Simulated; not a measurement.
Relaxed sheet of LuSeI:

```yaml
crystal:
  lattice:
    - [4.09755, 0.00000, 0.00000]
    - [-2.04877, 3.54858, 0.00000]
    - [0.00000, 0.00000, 32.00000]
  periodic: [true, true, false]
  atoms:
    - { symbol: Lu, position: [0.00000, 0.00000, 0.50753] }
    - { symbol: Se, position: [0.33333, 0.66667, 0.54864] }
    - { symbol: I, position: [0.66667, 0.33333, 0.44383] }
```

Computed with DFT PBE+D3(BJ), scalar-relativistic, plane waves, PAW. Settings: cutoff 420 eV, Γ-centred mesh 6×6×1 on the computed 3-atom cell, Gaussian smearing of 0.02 eV; no spin polarisation. No periodic images along c.

Atoms relax at each strain; gaps are the least on the k mesh and, where one was run, the band path; stress is positive in compression. Unstrained, the thickness is 3.354 Å; its gap was read on the k mesh alone and doesn't compare with the rows, so it is left out.

Under strain along x (y held):

```
strain (%)  ΔE (meV/cell)  σxx (N/m)  σyy (N/m)      gap  thickness (Å)
        -2            8.0       0.89       0.20  2.67 eV          3.392
        +2              ?          ?          ?        ?              ?
        +5           42.5      -1.80      -0.47  2.95 eV          3.258
```

**Question.** Fill in the missing row.

**Answer.** ΔE (meV/cell): 7.1, σxx (N/m): -0.77, σyy (N/m): -0.19, gap: 2.88 eV, thickness (Å): 3.315.

Spin-orbit coupling is left out, which matters for the bands of heavy elements. The sheet is a generated trial structure of the 1T type, which may not exist.

The stresses at ±2 % give C11 = 42 N/m along the strain and C12 = 10 N/m across it. The energy's curvature, (ΔE₊ + ΔE₋)/(ε²·A) with A = 14.54 Å², gives 42 N/m for C11.

Wall times with 3 atoms in the input, where recorded: PBE+D3(BJ) cell relaxation, 49 s; PBE+D3(BJ) relaxation (3 runs), 72 s to 2.2 min each. They ran on 2 threads of Arm Neoverse N1. Launch command: `dft run input.yaml --threads 2 --pin off --max-ram 5632MiB --backend cpu --events-out ev --progress --plain --runs-dir out`. The times give a sense of scale, and aren't a controlled comparison. The hosts were shared, and the program was a development build.
